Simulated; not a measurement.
A Zn vacancy in spinel ZnAl2O4, 55 atoms, charge −2

All numbers below come from DFT, PBEsol, PAW, plane waves.

Command:

```sh
dft run in.yaml --threads 8 --pin off --max-ram 118750MiB --runs-dir r --events-out ev --progress --plain --backend cuda --devices 0, --max-vram 170GiB
```

The input less its lattice and atoms:

```yaml
crystal:
  symmetry: { detect: false }
kpoints:
  mp_grid: { grid: [1, 1, 1], shift: [0.25, 0.25, 0.25] }
hamiltonian:
  xc: pbesol
total_charge: -2
scf:
  occupations: { method: fermi_dirac, width: 0.01 }
relax:
  f_tol: 0.03
  max_steps: 80
  escape_saddle: false
  adjacent_minimum: "off"
output:
  forces: true
  eigenvalues: true
  populations: true
  charged_corrections: { epsilon: 8.5 }
```

Start:

```
Al O Zn
1.0
     8.09081    0.00000    0.00000
     0.00000    8.09081    0.00000
     0.00000    0.00000    8.09081
Al O Zn
16 32 7
Direct
  0.49864 0.99585 0.00157
  0.75164 0.24864 0.99822
  0.75066 0.00229 0.24672
  0.00087 0.49893 0.99857
  0.25537 0.75258 0.00282
  0.00139 0.00064 0.49882
  0.50250 0.49951 0.49784
  0.25111 0.25193 0.50012
  0.25105 0.50055 0.25298
  0.49750 0.25006 0.24687
  0.75054 0.75056 0.49904
  0.24701 0.00172 0.74158
  0.75195 0.50122 0.75267
  0.00423 0.75136 0.24161
  0.99818 0.25416 0.75292
  0.49983 0.75149 0.75483
  0.51781 0.01480 0.23943
  0.73396 0.23628 0.23575
  0.51896 0.23025 0.01460
  0.73526 0.01643 0.01919
  0.00971 0.51474 0.23909
  0.23281 0.73962 0.23413
  0.01126 0.73478 0.01015
  0.23646 0.51477 0.01327
  0.01587 0.00784 0.73850
  0.23402 0.23453 0.73104
  0.01733 0.24023 0.51331
  0.23594 0.01364 0.51385
  0.26321 0.26303 0.26320
  0.48541 0.48977 0.26286
  0.48801 0.26581 0.48735
  0.26420 0.49095 0.48732
  0.51430 0.51877 0.73428
  0.73224 0.73099 0.73611
  0.51263 0.74101 0.51526
  0.73429 0.51450 0.51551
  0.76147 0.76084 0.26026
  0.98482 0.98432 0.26846
  0.98613 0.76286 0.48512
  0.76052 0.98903 0.48394
  0.76233 0.26558 0.76737
  0.98770 0.49174 0.76389
  0.98605 0.26233 0.98133
  0.75807 0.49118 0.98820
  0.26643 0.76660 0.76628
  0.48604 0.98258 0.76501
  0.48538 0.76388 0.98632
  0.25872 0.98354 0.98321
  0.37402 0.87150 0.37242
  0.37635 0.37789 0.87753
  0.12880 0.12030 0.12390
  0.87815 0.87619 0.87013
  0.62887 0.63018 0.12929
  0.62457 0.12741 0.62565
  0.12676 0.62497 0.62212
```

Steps:

```tsv
step	energy less the first (eV)	largest force component (eV/Å)
start	0.000	2.570
1	-1.327	1.409
2	-1.906	0.087
3	-1.908	0.019
```

A structure on the way, about -1.33 eV from the start:

```xyz
55
Lattice="8.0908 0.0000 0.0000 0.0000 8.0908 0.0000 0.0000 0.0000 8.0908" Properties=species:S:1:pos:R:3 pbc="T T T"
Al    4.0511    8.0765    8.0904
Al    6.0708    2.0135    0.0075
Al    6.0692    0.0476    2.0041
Al    0.0022    4.0503    0.0176
Al    2.0560    6.0912    0.0062
Al    0.0052    0.0238    4.0238
Al    4.0850    4.0349    4.0335
Al    1.9951    2.0302    4.0588
Al    2.0064    4.0464    2.0452
Al    4.0660    2.0242    2.0046
Al    6.0728    6.0434    4.0389
Al    2.0100    8.0906    6.0224
Al    6.0690    4.0626    6.0531
Al    0.0197    6.0566    1.9848
Al    8.0815    2.0518    6.0633
Al    4.0434    6.0777    6.0888
O     4.1624    0.1067    1.9182
O     5.9470    1.9154    1.8954
O     4.1636    1.8853    0.1032
O     5.9654    0.1124    0.1328
O     0.1130    4.1763    1.9108
O     1.8925    5.9901    1.8844
O     0.1003    5.9662    0.1004
O     1.9169    4.1729    0.1045
O     0.1330    0.0705    5.9660
O     1.9137    1.8877    5.9504
O     0.1296    1.9120    4.1712
O     1.9162    0.0931    4.1683
O     2.1661    2.1268    2.1373
O     3.9021    3.9596    2.1255
O     3.9079    2.1400    3.9474
O     2.1572    3.9590    3.9414
O     4.1334    4.1858    5.9576
O     5.9321    5.9471    5.9691
O     4.1440    5.9875    4.1588
O     5.9350    4.1658    4.1668
O     6.1557    6.1963    2.1136
O     7.9754    7.9552    2.1454
O     7.9779    6.1974    3.9474
O     6.1580    7.9663    3.9271
O     6.1695    2.1468    6.2167
O     7.9791    3.9674    6.2088
O     7.9785    2.1330    7.9270
O     6.1425    3.9620    7.9547
O     2.1455    6.1804    6.1817
O     3.9483    7.9643    6.1791
O     3.9317    6.1869    7.9812
O     2.1131    7.9765    7.9825
Zn    3.0303    7.0529    3.0191
Zn    3.0327    3.0583    7.0971
Zn    1.0292    1.0104    1.0176
Zn    7.1115    7.0869    7.0456
Zn    5.1038    5.0736    1.0484
Zn    5.0705    1.0394    5.0381
Zn    1.0034    5.0331    5.0273
```

End:

```
Al O Zn
1.0
     8.09081    0.00000    0.00000
     0.00000    8.09081    0.00000
     0.00000    0.00000    8.09081
Al O Zn
16 32 7
Direct
  0.50021 0.00061 0.99989
  0.75078 0.25126 0.00534
  0.75069 0.00619 0.25051
  0.99919 0.49994 0.00522
  0.25004 0.75034 0.99988
  0.99938 0.00615 0.49911
  0.50543 0.49998 0.49894
  0.24462 0.25122 0.49916
  0.24438 0.49983 0.25039
  0.50551 0.25136 0.25042
  0.75082 0.74508 0.49914
  0.25005 0.00071 0.74967
  0.75068 0.49988 0.74412
  0.99940 0.74519 0.25042
  0.99938 0.25122 0.74428
  0.50016 0.75044 0.74965
  0.51172 0.01216 0.23485
  0.73149 0.23205 0.23132
  0.51170 0.23558 0.01144
  0.73515 0.01221 0.01149
  0.01842 0.51906 0.23130
  0.23827 0.73891 0.23457
  0.01502 0.73905 0.01131
  0.23844 0.51558 0.01130
  0.01508 0.01226 0.73821
  0.23840 0.23532 0.73807
  0.01856 0.23214 0.51822
  0.23848 0.01216 0.51480
  0.26634 0.26388 0.26302
  0.48364 0.48753 0.26272
  0.48376 0.26366 0.48656
  0.26613 0.48745 0.48653
  0.51153 0.51562 0.73818
  0.73491 0.73881 0.73806
  0.51166 0.73914 0.51482
  0.73143 0.51897 0.51814
  0.76334 0.76697 0.26311
  0.98688 0.98437 0.26284
  0.98691 0.76671 0.48664
  0.76311 0.98440 0.48659
  0.76327 0.26387 0.76616
  0.98680 0.48737 0.76580
  0.98694 0.26363 0.98351
  0.76300 0.48742 0.98344
  0.26374 0.76441 0.76347
  0.48648 0.98694 0.76333
  0.48646 0.76411 0.98614
  0.26364 0.98691 0.98611
  0.37490 0.87544 0.37462
  0.37497 0.37536 0.87471
  0.12247 0.12834 0.12757
  0.87499 0.87548 0.87464
  0.62810 0.62296 0.12775
  0.62797 0.12855 0.62209
  0.12250 0.62297 0.62222
```

The calculation finished and met its thresholds.

Time: 2.8 s of wall time on one NVIDIA GB200 with 8 processor threads, on a host shared with other runs; peak host memory 1.7 GiB.

(1) How much energy did the relaxation gain, and which atom moved most?

## Answers

(1) 1.91 eV in 3 steps, from a start with small random displacements; atom 21 (O) moved 0.10 Å, the median atom 0.05 Å (drift of the whole cell removed).
